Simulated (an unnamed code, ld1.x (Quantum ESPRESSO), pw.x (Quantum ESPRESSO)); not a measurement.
pw.x on fcc Sc: one setting changed

Potential: norm-conserving RRKJ (Kleinman–Bylander form), ld1.x (Quantum ESPRESSO) 7.5, PBE; core [Ar], reference 3d1.5 4s1.5 4p0; waves: 4p (bound, empty): rc 4.20 bohr; 3d (bound): rc 1.80 bohr; 4s (bound): rc 2.95 bohr; local part: the s channel; core correction: a·sin(br)/r model core inside 1.20 bohr; rho0 0.02.

The reference run (k-mesh 12³, cutoffs 60/240 Ry, Fermi–Dirac 0.01 Ry, mixing_beta 0.4, conv_thr 1e-9, no spin) gives 0.69 GPa at 24.855 Å³/atom, where all-electron LAPW gives 0.01 GPa. This run, with its own iteration cap, changes input_dft to sla+noc, a wrong or extreme entry chosen on purpose.

```
&control
  calculation='scf', prefix='x', pseudo_dir='./', outdir='./tmp', tstress=.true., disk_io='none'
/
&system
  ibrav=0, nat=1, ntyp=1, ecutwfc=60, ecutrho=240, nbnd=8,
  occupations='smearing', smearing='fd', degauss=0.01, input_dft='sla+noc'
/
&electrons
  conv_thr=1e-09, mixing_beta=0.4, electron_maxstep=70
/
ATOMIC_SPECIES
Sc 1.0 Sc.UPF
CELL_PARAMETERS angstrom
  0.00000000 2.31629884 2.31629884
  2.31629884 0.00000000 2.31629884
  2.31629884 2.31629884 0.00000000
ATOMIC_POSITIONS crystal
Sc 0.0000 0.0000 0.0000
K_POINTS automatic
12 12 12 0 0 0
```

```bash
pw.x < Sc.scf.in > Sc.scf.out
```

Problem. How does the run end?

Solution. It converges in 8 iterations; the free energy moves by +20.81 eV/atom and the pressure by +0.93 GPa. The functional is no longer that of the file, so the result is not meaningful.

```
Exchange-correlation= SLA+NOC
     Message from routine setup:
     using ibrav=0 with symmetry is DISCOURAGED, use correct ibrav instead
     lattice parameter (alat)  =       6.1903  a.u.
     unit-cell volume          =     167.7299 (a.u.)^3
     number of electrons       =         3.00
     number of Kohn-Sham states=            8
     kinetic-energy cutoff     =      60.0000  Ry
     charge density cutoff     =     240.0000  Ry
     scf convergence threshold =      1.0E-09
     Exchange-correlation= SLA+NOC
     number of k points=    72  Fermi-Dirac smearing, width (Ry)=  0.0100
     iteration #  1     ecut=    60.00 Ry     beta= 0.40
     total energy              =     -12.52002239 Ry
     estimated scf accuracy    <       0.08498137 Ry
     iteration #  2     ecut=    60.00 Ry     beta= 0.40
     total energy              =     -12.51726646 Ry
     estimated scf accuracy    <       0.01233461 Ry
     iteration #  3     ecut=    60.00 Ry     beta= 0.40
     total energy              =     -12.52084131 Ry
     estimated scf accuracy    <       0.00053460 Ry
     iteration #  4     ecut=    60.00 Ry     beta= 0.40
     total energy              =     -12.52096244 Ry
     estimated scf accuracy    <       0.00001049 Ry
     iteration #  5     ecut=    60.00 Ry     beta= 0.40
     total energy              =     -12.52096053 Ry
     estimated scf accuracy    <       0.00000446 Ry
     iteration #  6     ecut=    60.00 Ry     beta= 0.40
     total energy              =     -12.52096181 Ry
     estimated scf accuracy    <       0.00000174 Ry
     iteration #  7     ecut=    60.00 Ry     beta= 0.40
     total energy              =     -12.52096222 Ry
     estimated scf accuracy    <       0.00000002 Ry
     iteration #  8     ecut=    60.00 Ry     beta= 0.40
     the Fermi energy is     6.2837 ev
!    total energy              =     -12.52096223 Ry
     estimated scf accuracy    <          5.8E-11 Ry
     smearing contrib. (-TS)   =      -0.00841267 Ry
     The total energy is F=E-TS. E is the sum of the following terms:
     one-electron contribution =       3.22670553 Ry
     hartree contribution      =       0.02984206 Ry
     xc contribution           =     -11.05557738 Ry
     ewald contribution        =      -4.71351976 Ry
     convergence has been achieved in   8 iterations
          total   stress  (Ry/bohr**3)                   (kbar)     P=       16.26
     Message from routine punch:
     Nothing written, as per user request (disk_io='none')
```

The run took about 6.4 s on one core of a shared host (Neoverse-V1, 32 threads, 247 GiB, load 20).
